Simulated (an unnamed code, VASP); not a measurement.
SiGe: VASP beside the unnamed code

```
Si Ge
1.0
     3.92056    0.00000    0.00000
    -1.96028    3.39531    0.00000
     0.00000    0.00000   18.67644
Si Ge
1 1
Direct
  0.33333 0.66667 0.27244
  0.66667 0.33333 0.24095
```

Alike in both runs: task single point; functional PBE; dispersion D3(BJ); k mesh 9 × 9 × 1; occupations gaussian, width 0.1 eV; no spin polarisation.

```csv
,VASP,unnamed code
version,VASP 6.6.1,unnamed code
potentials or method,"VASP PAW PBE potentials, release 64 (Si, Ge_d)","scalar-relativistic, plane waves, PAW"
plane-wave cutoff (eV),520,420
valence electrons in the cell,18,18
```

|  | VASP | unnamed code | unnamed code less VASP |
| --- | --- | --- | --- |
| gap on the k mesh at the Fermi level (eV) | 0.01 | 0.01 | +0.002 |
| least direct gap on the mesh (eV) | 0.01 | 0.01 | +0.002 |
| rms of the force components (eV/Å) | 0.004 | 0.001 | -0.0037 |

Atom by atom the forces differ by 0.005 eV/Å (rms over components).
